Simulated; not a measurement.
All-electron card of GaP

```
Ga P
1.0
     3.88150    0.00000    0.00000
    -1.94075    3.36148    0.00000
     0.00000    0.00000    6.39552
Ga P
2 2
Direct
  0.33333 0.66667 0.00096
  0.66667 0.33333 0.50096
  0.33333 0.66667 0.37504
  0.66667 0.33333 0.87504
```

Atom numbers follow the list: Ga1, Ga2, P3, P4.

The structure comes from a relaxation in the same program, started in the wurtzite type, and has space group P6_3mc. Whether it is a known phase or the ground state wasn't checked.

Methods: DFT, PBE, all-electron LAPW, scalar-relativistic; DFT, PBE, PAW with the program's default frozen-core files, scalar-relativistic; DFT, PBE, all-electron PAW with datasets made for the crystal, scalar-relativistic.

For LAPW: a Γ-centred 10×10×6 k mesh, Fermi–Dirac smearing of 0.08 eV, basis error target 1 meV/atom, no spin polarisation. PAW takes a cutoff of 420 eV at this cell. The crystal-made all-electron datasets (AE datasets) take a cutoff of 240 eV at this cell. The runs share mesh, smearing and spin set-up. Values come from LAPW unless marked.

```yaml
Volume_per_atom: 140.8 bohr³
Pressure_at_this_cell: -0.1 kbar
```

Task: Give the computed value. Band gap.

Result: 1.29 eV, direct at Γ.

Task: Predict this quantity. Bader charges (from the PAW run).

Result: Ga1 +0.85, P3 -0.85 e.

Task: Field gradients Vzz (crystal-made datasets): what does the calculation give?

Result: Ga1 0.29 (η = 0.00), P3 0.41 (η = 0.00) in 10²¹ V/m².

Task: Give the computed value. Löwdin charges (with 0.09 e of the cell spilling out of the atomic basis, so their sizes and signs hang on that basis).

Result: Ga1 0.11, P3 -0.07 e.

Run times: 3 timed runs behind this (inputs of 4 atoms) took 50 s to 1.9 min of wall time each, on one thread (processor not recorded). The program was a development build.
